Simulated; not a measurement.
The calculation used DFT PBE, scalar-relativistic, plane waves, PAW. All cells share a 420 eV cutoff and Γ-centred k meshes spaced at most about 0.3 Å⁻¹ (about 0.25 or finer for metals, 2π included). No spin polarisation in the final relaxations.

Temperature and zero-point effects are left out.

Two relaxed structures of Sc₃SiF:

1.

```xyz
10
Lattice="6.2855 0.0000 0.0000 -3.1427 5.4434 0.0000 0.0000 0.0000 4.8532" Properties=species:S:1:pos:R:3 pbc="T T T"
Sc    3.1427    3.4743    1.2133
Sc    4.5802    0.9845    1.2133
Sc    1.4375    4.4589    3.6399
Sc    0.0000    1.9691    3.6399
Sc    1.7053    0.9845    1.2133
Sc   -1.4375    4.4589    3.6399
Si    0.0000    3.6289    1.2133
Si    3.1427    1.8145    3.6399
F     0.0000    0.0000    2.4266
F     0.0000    0.0000    0.0000
```

2.

```xyz
5
Lattice="4.3823 0.0000 0.0000 0.0000 4.3823 0.0000 0.0000 0.0000 4.4336" Properties=species:S:1:pos:R:3 pbc="T T T"
Sc    0.0000    2.1912    2.0880
Sc    2.1912    2.1912    0.0457
Sc    2.1912    0.0000    2.0880
Si    0.0000    0.0000    0.1035
F     2.1912    2.1912    2.3249
```

Question: Which form is favoured at zero pressure, and by what margin per atom?

Answer: Cell 1 is lower, by 178 meV/atom. Cell 1 has space group P6_3/mmc (No. 194), 16.6 Å³/atom and no gap on its mesh; cell 2 has space group P4mm (No. 99), 17.0 Å³/atom and no gap. In cell 1, around Sc lie 2 F at 2.31 Å, 2 Sc at 2.87 Å, 2 Si at 2.94 Å, 4 Sc at 3.12 Å and 2 Si at 3.15 Å; around Si lie 6 Sc at 2.94 Å and 6 Sc at 3.15 Å; F has 6 Sc at 2.31 Å and 2 F at 2.43 Å. In cell 2, Sc on a site of symmetry 2mm has 2 F at 2.20 Å, 2 Si at 2.96 Å, 8 Sc at 3.00–3.24 Å and 2 Si at 3.29 Å; around Si lie 8 Sc at 2.96–3.10 Å and 4 Sc at 3.29 Å; F is surrounded by 6 Sc at 2.15–2.28 Å; 1 more site not described. Both come from invented guesses.

Cells relaxed within their symmetry can be saddle points.

Of two of the runs behind this (PBE cell relaxation; inputs of 5 to 10 atoms), the shorter needed 83 s of wall time and the longer 85 s, on one thread of Intel Xeon at 2.7 GHz. Launch command: `dft run input.yaml --threads 1 --pin off --max-ram 2560MiB --backend cpu --events-out ev --progress --plain --runs-dir out`. The hosts were shared, so the times are rough. The program was a development build.
